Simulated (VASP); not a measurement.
# CuO (F-43m) in VASP: settings compared, part 2 of 2

VASP 6.6.1. The steps go on from the part before.

### 3 Single point, PBEsol+U

INCAR

```
ALGO = Normal
EDIFF = 1E-6
ENCUT = 520
GGA = PS
ISIF = 2
ISMEAR = 0
LASPH = T
LCHARG = F
LDAU = T
LDAUJ = 0 0
LDAUL = 2 -1
LDAUPRINT = 1
LDAUTYPE = 2
LDAUU = 8 0
LMAXMIX = 4
LREAL = F
LWAVE = F
NELM = 60
PREC = Accurate
SIGMA = 0.05
```

KPOINTS

```
k-points
0
Gamma
  7 7 7
```

POSCAR

```
CuO
1.0
    0.0000000000      2.3272527300      2.3272527300
    2.3272527300      0.0000000000      2.3272527300
    2.3272527300      2.3272527300      0.0000000000
Cu O
1 1
Direct
    0.0000000000      0.0000000000      0.0000000000
    0.2500000000      0.2500000000      0.2500000000
```

Potentials or basis: VASP PAW PBE potentials, release 64 (Cu, O).

Launch:

```bash
> cat potpaw_PBE.64/Cu/POTCAR potpaw_PBE.64/O/POTCAR > POTCAR
> mpirun -np 1 vasp_std > vasp.out
```

OUTCAR:

```text
EDIFF = 1E-6
   ENCUT = 520
   GGA = PS
   ISIF = 2
   ISMEAR = 0
   LASPH = T
   LREAL = F
   NELM = 60
   PREC = Accurate

 ion  position               nearest neighbor table
   1  0.000  0.000  0.000-   2 2.02   2 2.02   2 2.02   2 2.02
   2  0.250  0.250  0.250-   1 2.02   1 2.02   1 2.02   1 2.02

  LATTYP: Found a face centered cubic cell.
 ALAT       =     4.6545054600

  Lattice vectors:

 A1 = (   0.0000000000,   2.3272527300,   2.3272527300)
 A2 = (   2.3272527300,   0.0000000000,   2.3272527300)
 A3 = (   2.3272527300,   2.3272527300,   0.0000000000)

Analysis of symmetry for initial positions (statically):
=====================================================================
 Subroutine PRICEL returns:
 Original cell was already a primitive cell.

 Routine SETGRP: Setting up the symmetry group for a
 face centered cubic supercell.

 Subroutine GETGRP returns: Found 24 space group operations
 (whereof 24 operations were pure point group operations)
 out of a pool of 48 trial point group operations.

The static configuration has the point symmetry T_d .

Analysis of symmetry for dynamics (positions and initial velocities):
=====================================================================
 Subroutine PRICEL returns:
 Original cell was already a primitive cell.

 Routine SETGRP: Setting up the symmetry group for a
 face centered cubic supercell.

 Subroutine GETGRP returns: Found 24 space group operations
 (whereof 24 operations were pure point group operations)
 out of a pool of 48 trial point group operations.

The dynamic configuration has the point symmetry T_d .

 Subroutine INISYM returns: Found 24 space group operations
 (whereof 24 operations are pure point group operations),
 and found     1 'primitive' translations

----------------------------------------------------------------------------------------

[... 170 lines left out ...]
  o =  0.9692  v =  0.0000  0.0000  0.9699 -0.0000  0.2435  0.0000  0.0000  0.0000  0.0000  0.0000      0.0000  0.0000  0.0000  0.0000  0.0000  0.0000  0.0000  0.0000  0.0000  0.0000
  o =  0.9692  v =  0.0000  0.0000  0.0000  0.0000  0.0000  0.0000  0.0000  0.9699 -0.0000  0.2435      0.0000  0.0000  0.0000  0.0000  0.0000  0.0000  0.0000  0.0000  0.0000  0.0000

 number of electron      16.9999985 magnetization

 Free energy of the ion-electron system (eV)
  ---------------------------------------------------
  ext. energy  EPLUGINS =         0.00000000
  ---------------------------------------------------
  free energy    TOTEN  =        -7.52024970 eV

  energy without entropy =       -7.51809561  energy(sigma->0) =       -7.51917265

 E-fermi :   1.8185     XC(G=0): -10.7339

 val. band max:        1.8145034071   @ k =   0.1429   0.0000   0.0000
 cond. band min:       1.8830819288   @ k =   0.4286   0.0000   0.0000
 fundamental gap:      0.0685785217
 Fermi energy:         1.8184685008

 k-point     1 :       0.0000    0.0000    0.0000
  band No.  band energies     occupation
      1     -15.6262      2.00000
      2      -2.7461      2.00000
      3      -2.7461      2.00000
      4      -2.7461      2.00000
      5      -1.1660      2.00000
      6      -1.1660      2.00000
      7       2.5768      0.00000
      8       2.5768      0.00000
      9       2.5768      0.00000
     10       3.7801      0.00000
     11      16.8605      0.00000
     12      16.8605      0.00000
[... 271 lines left out ...]
 k-point    20 :      -0.2857    0.4286    0.1429
  band No.  band energies     occupation
      1     -15.0302      2.00000
      2      -2.8962      2.00000
      3      -2.1535      2.00000
      4      -1.7302      2.00000
      5      -1.0259      2.00000
      6      -0.8430      2.00000
      7      -0.3179      2.00000
      8       0.1795      2.00000
      9       1.0449      2.00000
     10      10.0000      0.00000
     11      11.8104      0.00000
     12      12.8439      0.00000

------------------------ aborting loop because EDIFF is reached ----------------------------------------

  FORCE on cell =-STRESS in cart. coord.  units (eV):
  Direction    XX          YY          ZZ          XY          YZ          ZX
  --------------------------------------------------------------------------------------
  -------------------------------------------------------------------------------------
  Total       -2.7386195     -2.7386195     -2.7386195      0.0000000      0.0000000      0.0000000
  in kB     -174.0530527   -174.0530527   -174.0530527      0.0000000      0.0000000      0.0000000
  external PRESSURE =    -174.0530527 kB  Pullay stress =       0.0000000 kB

 VOLUME and BASIS-vectors are now :
 -----------------------------------------------------------------------------
  energy-cutoff  :      520.00
  volume of cell :       25.21
      direct lattice vectors                 reciprocal lattice vectors
     0.000000000  2.327252730  2.327252730    -0.214845596  0.214845596  0.214845596
     2.327252730  0.000000000  2.327252730     0.214845596 -0.214845596  0.214845596
     2.327252730  2.327252730  0.000000000     0.214845596  0.214845596 -0.214845596

 POSITION                                       TOTAL-FORCE (eV/Angst)
 -----------------------------------------------------------------------------------
      0.00000      0.00000      0.00000        -0.000000     -0.000000     -0.000000
      1.16363      1.16363      1.16363         0.000000      0.000000      0.000000
 -----------------------------------------------------------------------------------
    total drift:                                0.000000      0.000000     -0.000000

  FREE ENERGIE OF THE ION-ELECTRON SYSTEM (eV)
  ---------------------------------------------------
  free  energy   TOTEN  =        -7.5202496965 eV

  energy  without entropy=       -7.5180956082  energy(sigma->0) =       -7.51917265
```

stdout:

```text
POSCAR found type information on POSCAR CuO
 POSCAR found :  2 types and       2 ions
 scaLAPACK will be used
 -----------------------------------------------------------------------------
|                                                                             |
|                                                                             |
|     You enforced a specific xc type in the INCAR file but a different       |
|     I HOPE YOU KNOW WHAT YOU ARE DOING!                                     |
|                                                                             |
 -----------------------------------------------------------------------------

 LDA part: xc-table for (Slater+PW92), standard interpolation
 POSCAR, INCAR and KPOINTS ok, starting setup
 FFT: planning ... GRIDC
 FFT: planning ... GRID_SOFT
 FFT: planning ... GRID
 WAVECAR not read
 entering main loop
```

Run time: 5 s. Hardware: 1 thread of Intel Xeon Platinum 8259CL at 2.50GHz (Skylake/Cascade Lake), shared host; peak memory 0.14 GiB.

What came out:

* Free energy: -7.5202 eV
* Pressure: -17.4 GPa
* Band gap on the k mesh: none (metal or under the smearing width)

Levels at points of the mesh, in eV from the Fermi level:
| k point | band 6 | band 7 | band 8 | band 9 | band 10 | band 11 | band 12 |
| --- | --- | --- | --- | --- | --- | --- | --- |
| (0.00, 0.00, 0.00) | -2.98 | 0.76 | 0.76 | 0.76 | 1.96 | 15.04 | 15.04 |

Eigenvalues of the final occupation matrices:
| site | spin | trace | eigenvalues |
| --- | --- | --- | --- |
| site 1 d | 1 | 4.70 | 0.92 0.92 0.92 0.97 0.97 |
| site 1 d | 2 | 4.70 | 0.92 0.92 0.92 0.97 0.97 |

Caveat: the PAW data sets were made with another functional, which shifts forces and pressure a little; an odd number of electrons without spin polarisation forces a metal; a magnetic or distorted state may lie lower; the run has no spin polarisation; U without spin polarisation on a metal has little footing.

### 4 For comparison

An earlier run on the cell as given: functional PBE; potentials or basis VASP PAW PBE potentials, release 64 (Cu, O); cutoff 520 eV; k mesh 10 × 10 × 10; occupations fermi-dirac, width 0.05 eV; no spin polarisation.

* Pressure: -9.1 GPa
* Band gap on the k mesh: none (metal or under the smearing width)

### 5 Summary

| task | level | U | cell | k mesh | cutoff (eV) | smearing | grid for exact exchange (PRECFOCK) | exchange at q = 0 | mesh quality | gap on the mesh (eV) | pressure (GPa) |
| --- | --- | --- | --- | --- | --- | --- | --- | --- | --- | --- | --- |
| relaxation of cell and atoms | r2SCAN50 | - | relaxed | 5 × 5 × 5 | 600 | gaussian 0.05 eV | Normal | truncated | coarse | none | -0.2 |
| single point | PBEsol+U | Cu d U = 8 eV | as given | 7 × 7 × 7 | 520 | gaussian 0.05 eV | - | - | not flagged | none | -17.4 |
| single point | PBE | - | as given | 10 × 10 × 10 | 520 | fermi-dirac 0.05 eV | - | - | not flagged | none | -9.1 |

Alike in all rows: potentials or basis VASP PAW PBE potentials, release 64 (Cu, O); no spin polarisation.

Caveats: some runs use coarse meshes; an odd number of electrons without spin polarisation forces a metal; a magnetic or distorted state may lie lower; the run has no spin polarisation; the PAW data sets were made with another functional, which shifts forces and pressure a little (some runs); U without spin polarisation on a metal has little footing (some runs); semilocal functionals often make such compounds metallic where correlation or magnetic order opens a gap, which also shifts bond lengths (some runs).

Total energies depend on the potentials used, so only differences within one code and one set of settings carry meaning.
